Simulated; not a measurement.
SO₂ — 17O nuclear quadrupole resonance

Cell: a structure deposited in the COD, ions relaxed with PBE at fixed cell.

```cif
data_SO2
_symmetry_space_group_name_H-M 'Aea2'
_symmetry_Int_Tables_number 41
_cell_length_a 6.0700
_cell_length_b 5.9400
_cell_length_c 6.1400
_cell_angle_alpha 90.000
_cell_angle_beta 90.000
_cell_angle_gamma 90.000
loop_
_atom_site_label
_atom_site_type_symbol
_atom_site_symmetry_multiplicity
_atom_site_Wyckoff_symbol
_atom_site_fract_x
_atom_site_fract_y
_atom_site_fract_z
S S 4 a 0.0000 0.0000 0.9958
O O 8 b 0.1398 0.6523 0.6201
```

One atom of each set is listed; the run and its k-mesh use a cell of 6 atoms with edges of 6.07, 4.27, 4.27 Å.

Method: Kohn–Sham DFT, r2SCAN, plane waves and PAW, scalar-relativistic, 500 eV cutoff, Γ-centred 6×8×8 k-points, Fermi–Dirac smearing 0.01 eV.

17O: I = 5/2, Q = -25.58 mb (year-2017 value). Static lattice, zero field.

**Question.** At which frequencies do the 17O NQR lines lie?

**Answer.** For I = 5/2 and η = 0 the lines are 3|C_Q|/20 and twice that; η pulls their ratio below 2.

```csv
site,atoms,V_zz (10²¹ V/m²),C_Q (MHz),η,line frequencies (MHz)
O,4,-11.52,7.12,0.07,"1.07, 2.13"
```

The largest force is 0.8 eV/Å, so the atoms aren't at the calculated equilibrium and relaxing them would move these values.

Cost: the run behind this (6 atoms in its input) took 69 s of wall time on one thread of Arm Neoverse V1, with a peak memory of 0.59 GiB. The command was `dft run input.yaml --threads 1 --pin off --max-ram 3072MiB --backend cpu --events-out ev --progress --plain --runs-dir out`. The host was shared, and the program was a development build.
